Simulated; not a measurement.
Surface calculation: hcp Zr (0001), 3 layers

The slab is cut from the hcp crystal, the stable phase, as relaxed on PAW files (23.39 Å³/atom), with 16 Å of vacuum and a dipole correction:

```
CELL_PARAMETERS angstrom
3.23110 0.00000 0.00000
-1.61555 2.79821 0.00000
0.00000 0.00000 21.17510
ATOMIC_POSITIONS crystal
Zr 0.00000 0.00000 0.37780
Zr 0.33333 0.66667 0.50000
Zr 0.00000 0.00000 0.62220
```

Computed with an electronic-structure code; functional PBE, scalar-relativistic. Settings: a Γ-centred 15×15×1 k mesh, Fermi–Dirac smearing of 0.08 eV, no spin polarisation. Methods: LAPW: all electrons, basis error target 1 meV/atom; PAW: frozen-core files, cutoff 420 eV.

The bulk energy comes from a cell in the slab's orientation on a 15×15×8 mesh. The surface energy is (E(slab) − N·E(bulk))/2A at zero smearing, the mean of both faces; thin slabs carry quantum-size effects.

Task: As cut, the LAPW slab lies 1.854 eV above 3 atoms of bulk. What surface energy is that?

Result: Over two faces of 9.04 Å² it is 102.5 meV/Å², and times 16.02 J/m² per eV/Å² that gives γ = 1.642 J/m².

```tsv
method	γ as cut (J/m²)	γ relaxed (J/m²)	Φ as cut (eV)	Φ relaxed (eV)
LAPW	1.642	1.609	4.19	4.21
PAW	1.642	1.609	4.19	4.21
```

Task: How do the spacings between the planes relax?

Result: From the bottom face up: d12 -3.7 % of 2.588 Å, d23 -3.7 % of 2.588 Å.

Task: What changes if the vacuum is set to 22 Å?

Result: LAPW then gives: no gap, work function 4.21 eV; PAW: no gap, work function 4.21 eV.

Task: A 3d core hole is made on one atom of each kind in every 1×1 cell (PAW hole dataset, neutral cell, valence without spin). What does it cost by layer?

Result: layer 1 178.06 eV, layer 2 177.79 eV. Shifts between layers mean more than the absolute values, and a whole layer of holes screens otherwise than one hole.

Task: In the relaxed 1×1 cell, replace the outer, then the middle Zr by Nb, which changes a whole layer. What shift does this Z+1 picture give?

Result: E(outer) − E(middle) = +0.33 eV by LAPW and +0.33 eV by PAW; a positive value puts the surface line at higher binding energy.

Time and hardware: 13 timed runs behind this (inputs of 2 to 3 atoms) took 2.7 to 47 s of wall time each (median 23 s), on one thread of Intel Xeon 6975P-C (Granite Rapids). Launch command: `dft run input.yaml --threads 1 --pin off --max-ram 3584MiB --backend cpu --events-out ev --progress --plain --runs-dir out`. The hosts were shared with other jobs. The program was a development build.
